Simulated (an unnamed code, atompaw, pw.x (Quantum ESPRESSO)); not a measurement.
# From atom to crystal: PAW (atompaw) potential for Co (Z = 27)

| Quantity | Value |
| --- | --- |
| Element | cobalt |
| Generator | atompaw 4.2.0.5 |
| Type | PAW |
| Functional | PBE |
| Relativity | scalar-relativistic |
| Frozen core | [Ar] |
| Valence charge | 9 |
| Reference configuration | 3d8 4s1 4p0 |
| Partial waves | 4s (bound): rc 2.20 bohr; 4s channel at 2.75 Ry: rc 3.00 bohr; 4p (bound, empty): rc 3.00 bohr; 4p channel at 0.85 Ry: rc 3.00 bohr; 3d (bound): rc 1.40 bohr; 3d channel at 0.8 Ry: rc 1.40 bohr |
| Local potential | bessel scheme, radius 2.25 bohr |
| Core correction | smooth core density matched at 2.50 bohr |
| Augmentation charge | sinc compensation charge, radius 2.50 bohr; PAW radius 3.00 bohr; waves and projectors: custom rrkj gramschmidtortho |

Crystal test: fcc Co in pw.x 7.5, no spin, 16³ k-points, Fermi–Dirac smearing 0.01 Ry, cutoffs 110/900 Ry. The reference is all-electron LAPW (unnamed code) with the same functional, mesh and smearing; V0 and B0 come from Birch–Murnaghan fits to the pressures at five volumes. Errors are pseudo minus all-electron; Δ is the rms difference of the E(V) curves that follow from these fits, minima aligned, over ±6 % about the mean V0. Mesh and smearing are coarse, so the numbers serve the comparison and aren't converged zero-temperature values; the lattice is a test structure that the element need not adopt. Spin polarisation and strong correlation are left out, which matters for this element.

All-electron: a0 = 3.461 Å (V0 = 10.36 Å³/atom), B0 = 248.3 GPa.

How far does the potential miss the all-electron equation of state?

mean pressure error (GPa): +1.51; a0 (Å): 3.467; a0 error (%): +0.19; B0 error (%): -0.3; Δ (meV/atom): 3.3. The largest radius (3.00 bohr) exceeds half the bond length (2.31 bohr), so the spheres overlap, which is one possible source of error among others.

```tsv
V (Å³/atom)	P all-electron (GPa)	P pseudo (GPa)
9.863	13.76	15.68
10.122	6.11	7.74
10.382	-0.50	0.93
10.642	-6.23	-4.91
10.901	-11.17	-9.94
```

At the middle volume, how do free energy and pressure move when the wave cutoff is lowered (ecutrho held at 900 Ry)?

```json
{"cutoff (Ry)": "50", "shift of F (meV/atom)": "+219.0", "shift of P (GPa)": "-26.33"}
{"cutoff (Ry)": "66", "shift of F (meV/atom)": "+73.3", "shift of P (GPa)": "-1.11"}
{"cutoff (Ry)": "88", "shift of F (meV/atom)": "+5.4", "shift of P (GPa)": "-0.96"}
```

The run at the middle volume (145 k-points, 9 iterations) took about 21 s on one core of a shared host (Intel(R) Xeon(R) 6975P-C, 192 threads, 1512 GiB, load 86).
